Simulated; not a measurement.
PtRh:

```
Rh Pt
1.0
     0.00000    2.58333    2.58333
     2.58333    0.00000    2.58333
     2.58333    2.58333    0.00000
Rh Pt
1 1
Direct
  0.50000 0.50000 0.50000
  0.00000 0.00000 0.00000
```

The cell was built by a generator and needn't be a form met in nature.

```yaml
Program: an electronic-structure code
Task: relaxation of cell and atoms
Functional: HSE06
Potentials_or_basis: built-in PAW
Cutoff: "420 eV (not typed: the program's choice for these potentials)"
k_mesh: 5 × 5 × 5
Occupations: fermi-dirac, width 0.05 eV
Spin: no spin polarisation
```

At the start: volume 17.24 Å³/atom.

Problem. Where does the relaxation end?

Solution. It ends after 5 steps and the volume is 16.68 Å³/atom (-3.3 %); space group Fm-3m (No. 225, to 0.05 Å).

The path:
| step | energy change (eV) | largest force (eV/Å) | volume (Å³) |
| --- | --- | --- | --- |
| 1 | 0.0000 | 0.0000 | 34.48 |
| 2 | -0.0042 | 0.0000 | 32.37 |
| 3 | -0.0229 | 0.0000 | 33.42 |
| 4 | -0.0230 | 0.0000 | 33.35 |
| 5 | -0.0224 | 0.0000 | 33.35 |

Final structure:
```
Rh Pt
1.0
     0.00000    2.55491    2.55491
     2.55491    0.00000    2.55491
     2.55491    2.55491    0.00000
Rh Pt
1 1
Direct
  0.50000 0.50000 0.50000
  0.00000 0.00000 0.00000
```

Caveat: the k mesh is coarse (spacing up to 0.42 Å⁻¹), so the values aren't converged, least of all with exact exchange; the plane-wave basis is chosen anew once the cell has moved, so the energies of steps on either side of that aren't comparable; the PAW data sets come from PBE, with cores solved anew for the run's functional, which leaves a small shift of forces and pressure.

Time and hardware: the HSE06 cell relaxation behind this (2 atoms in its input) needed 72 s of wall time on one NVIDIA H100 GPU, with 2 threads of AMD EPYC 7R13 (Zen 3). The host was shared, so the time is rough. The program was a development build.
